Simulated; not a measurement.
A run of the program is set up as follows.

File input.yaml:

```yaml
crystal:
  lattice:
    - [4.73122, 0.0, 0.0]
    - [-2.36561, 4.09736, 0.0]
    - [0.0, 0.0, 2.91089]
  atoms:
    - { symbol: In, position: [-0.005493, -0.012461, -0.016459] }
    - { symbol: As, position: [0.673047, 0.336268, 0.010854] }
hamiltonian:
  xc: pbe
  pseudopotentials: { kind: paw, paw: { folder: soft_1 } }
kpoints:
  mp_grid: { grid: [7, 7, 9] }
scf:
  occupations: { method: fermi_dirac, width: 0.05 }
output:
  forces: true
  stress: true
  eigenvalues: true
```

Potentials or basis: built-in PAW soft_1.

Launch:

```bash
$ dft run input.yaml --threads 2 --pin off --max-ram 5632MiB --backend cpu --events-out ev --progress --plain --runs-dir out
```

Q: Predict the largest force.

A: 0.401 eV/Å.

Q: Predict the band gap on the k mesh.

A: None (metal or under the smearing width).

Q: What does it give for the pressure?

A: 2.1 GPa.

Stress tensor (GPa, compression positive):
```
 0.39 -0.42 -0.02
-0.42  3.31 -0.08
-0.02 -0.08  2.57
```

The PBE single point behind this (2 atoms in its input) took 13 s on 2 threads of Arm Neoverse V1, with a peak memory of 0.5 GiB. The host was shared, and the program was a development build.
